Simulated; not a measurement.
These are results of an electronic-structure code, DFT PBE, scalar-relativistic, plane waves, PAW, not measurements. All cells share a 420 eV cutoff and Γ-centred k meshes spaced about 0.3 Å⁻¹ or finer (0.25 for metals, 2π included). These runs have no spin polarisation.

Temperature and zero-point effects are left out.

Two forms of Ga₃Mo were relaxed alike.

A.

Space group P6_3/mmc (No. 194). a = 5.494 Å, b = 5.494 Å, c = 4.769 Å, α = 90.00°, β = 90.00°, γ = 120.00°
| atom | site | symmetry | x | y | z |
| --- | --- | --- | --- | --- | --- |
| Ga | 6h | mm2 | 0.1672 | 0.3344 | 0.2500 |
| Mo | 2d | -6m2 | 0.6667 | 0.3333 | 0.2500 |

B.

Space group P4_2/mnm (No. 136). a = 6.547 Å, b = 6.547 Å, c = 7.417 Å, α = 90.00°, β = 90.00°, γ = 90.00°
```tsv
atom	site	symmetry	x	y	z
Ga	4c	2/m..	0.5000	0.0000	0.5000
Ga	8j	..m	0.6705	0.3295	0.7512
Mo	4f	m.2m	0.8650	0.1350	0.5000
```

**Question.** Which would you expect to be lower, and how large is the difference?

**Answer.** B is lower, by 178 meV/atom. A has the Ni3Sn (D0_19) type, space group P6_3/mmc (No. 194), 15.6 Å³/atom and no gap on its mesh; B has space group P4_2/mnm (No. 136), 19.9 Å³/atom and no gap. Counting all near atoms (those within 1.25 times the shortest distance at each site; a plus sign parts nearer from farther groups; a slash parts the counts of unlike sites), A has Ga 12, Mo 12 and B has Ga 3+5/2+8, Mo 9. The lower one is the more open, so pressure narrows the difference. In A, Ga has 8 Ga at 2.74–2.87 Å and 4 Mo at 2.75–2.86 Å; Mo has 12 Ga at 2.75–2.86 Å. In B, Ga on a site of symmetry 2/m has 2 Mo at 2.55 Å and 8 Ga at 3.05–3.06 Å; Ga on a site of symmetry m is surrounded by 3 Mo at 2.59–2.73 Å and 5 Ga at 3.05–3.16 Å; around Mo lie 1 Mo at 2.50 Å and 8 Ga at 2.55–2.73 Å. Both come from trial cells of a structure search.

Trial moments fell under 0.15 μB along the way in P6_3/mmc and P4_2/mnm; another start might hold them. Cells relaxed within their symmetry can be saddle points.

Wall time of the runs with 8 to 16 atoms in the input, where recorded: PBE single point (2 runs), 76 s to 4.3 min each; PBE cell relaxation (2 runs), 2 to 9.8 min each. They ran on one thread of Intel Xeon at 2.5 GHz (Skylake/Cascade Lake). Launch command: `dft run input.yaml --threads 1 --pin off --max-ram 2560MiB --backend cpu --events-out ev --progress --plain --runs-dir out`. This isn't a like-for-like benchmark. The hosts were shared with other jobs. The program was a development build.
